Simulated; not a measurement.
All numbers below come from DFT PBE, scalar-relativistic, plane waves, PAW. Several structures of Ge3Cl were relaxed, and the powder pattern of one of them was computed from 10° to 70° in 2θ (λ = 1.5406 Å; lines under 1 % are left out).

Cu Kα1 powder pattern (kinematic, no thermal factors).
2θ (°) (relative intensity): 22.59 (5), 26.14 (3), 37.30 (100), 44.05 (3), 53.78 (17), 59.05 (1), 60.75 (1), 67.27 (34)

Task: Which structure gives it?
A.

Space group I4/mmm (No. 139). a = 3.829 Å, b = 3.829 Å, c = 12.088 Å, α = 90.00°, β = 90.00°, γ = 90.00°
```tsv
atom	site	symmetry	x	y	z
Ge	2b	4/mmm	0.5000	0.5000	0.0000
Ge	4d	-4m2	0.5000	0.0000	0.2500
Cl	2a	4/mmm	0.0000	0.0000	0.0000
```

B.

Space group Pm-3n (No. 223). a = 5.545 Å, b = 5.545 Å, c = 5.545 Å, α = 90.00°, β = 90.00°, γ = 90.00°
```tsv
atom	site	symmetry	x	y	z
Ge	6c	-4m.2	0.0000	0.5000	0.2500
Cl	2a	m-3.	0.0000	0.0000	0.0000
```

C.

Space group P6_3/mmc (No. 194). a = 7.638 Å, b = 7.638 Å, c = 3.708 Å, α = 90.00°, β = 90.00°, γ = 120.00°
```csv
atom,site,symmetry,x,y,z
Ge,6h,mm2,0.2903,0.1451,0.7500
Cl,2d,-6m2,0.6667,0.3333,0.2500
```

D.

Space group Fm-3m (No. 225). a = 6.813 Å, b = 6.813 Å, c = 6.813 Å, α = 90.00°, β = 90.00°, γ = 90.00°
```csv
atom,site,symmetry,x,y,z
Ge,4b,m-3m,0.5000,0.0000,0.0000
Ge,8c,-43m,0.2500,0.7500,0.7500
Cl,4a,m-3m,0.0000,0.0000,0.0000
```

Result: D. Its strongest line, at 2θ = 37.30°, has d = λ/(2 sin θ) = 2.409 Å and is the (2 2 0) reflection of the conventional Fm-3m cell with a = 6.813 Å. The others have their strongest lines at 36.3° (A); 36.2° (B); 36.4° (C).

The cells needn't be stable.
